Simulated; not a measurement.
BaO2: how the result moves with the method

The cell: BaO2 in a typed cell, space group I4/mmm, 3 atoms, 17.30 Å³ an atom.

```
Ba O
1.0
    -1.93500    1.93500    3.46500
     1.93500   -1.93500    3.46500
     1.93500    1.93500   -3.46500
Ba O
1 2
Direct
  0.00000 0.00000 0.00000
  0.39610 0.39610 0.00000
  0.60390 0.60390 0.00000
```

Method: PBE, scalar-relativistic, point nuclei, basis target 0.25 meV an atom; all-electron LAPW (development build of 0.2). Sampling: 6×6×6 Γ-centred k-points, fixed occupations. No spin polarisation. The k mesh is on the coarse side. Atoms are numbered as listed.

Forces in eV/Å:
```
Ba1  0.000  0.000  0.000
O2   0.000  0.000 -1.351
O3   0.000  0.000  1.351
```

Pressure 0.32 GPa; stress xx yy zz yz xz xy (GPa, compression positive): -1.70 -1.70 4.37 0.00 0.00 0.00.

Switch to Dirac core shells (Ba 2p 3d 3p) and a basis target of 0.025 meV, geometry and mesh held. What moves?

The pressure stays at 0.32 GPa, and the forces stay within 0.001 eV/Å.

Run times: of two timed runs behind this (PBE single point; inputs of 3 atoms), the shorter took 43 s of wall time and the longer 4.5 min, on one thread (processor not recorded). The hosts were shared, so the times are rough.
